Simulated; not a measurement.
The calculation used DFT PBE, scalar-relativistic, plane waves, PAW. All cells share a 420 eV cutoff and Γ-centred k meshes spaced about 0.3 Å⁻¹ or finer (0.25 for metals, 2π included). Collinear spin where magnetic atoms keep a moment.

All energies are static (0 K, no zero-point motion).

Two relaxed structures of NaHf3NbBi3:

A. (no moments) Space group R-3m (No. 166), trigonal, a = 6.477 Å, c = 15.915 Å. Na is surrounded by 6 Bi at 3.24 Å and 6 Hf at 3.25 Å; around Hf lie 2 Nb at 3.24 Å, 4 Hf at 3.24 Å, 2 Na at 3.25 Å and 4 Bi at 3.25 Å; around Nb lie 6 Hf at 3.24 Å and 6 Bi at 3.25 Å; around Bi lie 2 Na at 3.24 Å, 4 Bi at 3.24 Å, 2 Nb at 3.25 Å and 4 Hf at 3.25 Å.

B. (no moments) Space group Pm-3m (No. 221), cubic, a = 5.954 Å. Around Na lie 6 Bi at 2.98 Å; Hf is surrounded by 2 Nb at 2.98 Å and 4 Bi at 2.98 Å; Nb has 6 Hf at 2.98 Å; Bi has 2 Na at 2.98 Å and 4 Hf at 2.98 Å.

Problem. Which form is favoured at zero pressure, and by what margin per atom?

Solution. A is lower, by 73 meV/atom. A has space group R-3m (No. 166), 24.1 Å³/atom and no gap on its mesh; B has space group Pm-3m (No. 221), 26.4 Å³/atom and no gap. Counting all near atoms (those within 1.25 times the shortest distance at each site), A has Na 12, Hf 12, Nb 12, Bi 12 and B has Na 6, Hf 6, Nb 6, Bi 6. The denser one is the lower, and pressure would at first widen the difference. Even the lower one lies +0.36 eV/atom against the reference forms of the elements (uncorrected), so neither is stable at this level. Both come from trial cells of a structure search, whose lowest cell (R-3m, 23.9 Å³/atom) lies 192 meV/atom below the lower of the two.

Spin–orbit coupling, which can matter for Bi and Hf, is left out. Trial moments fell under 0.15 μB along the way in R-3m and Pm-3m; another start might hold them. Cells relaxed within their symmetry can be saddle points. Some structure types and database cells were kept out of the candidates from the start, so a known form may be missing.

Wall time of the runs with 8 atoms in the input, where recorded: PBE single point (2 runs), 46 to 57 s each; PBE cell relaxation (3 runs), 3.2 to 7.2 min each. They ran on one thread of Arm Neoverse V1. Launch command: `dft run input.yaml --threads 1 --pin off --max-ram 2560MiB --backend cpu --events-out ev --progress --plain --runs-dir out`. This isn't a like-for-like benchmark. The hosts were shared, so the times are rough. The program was a development build.
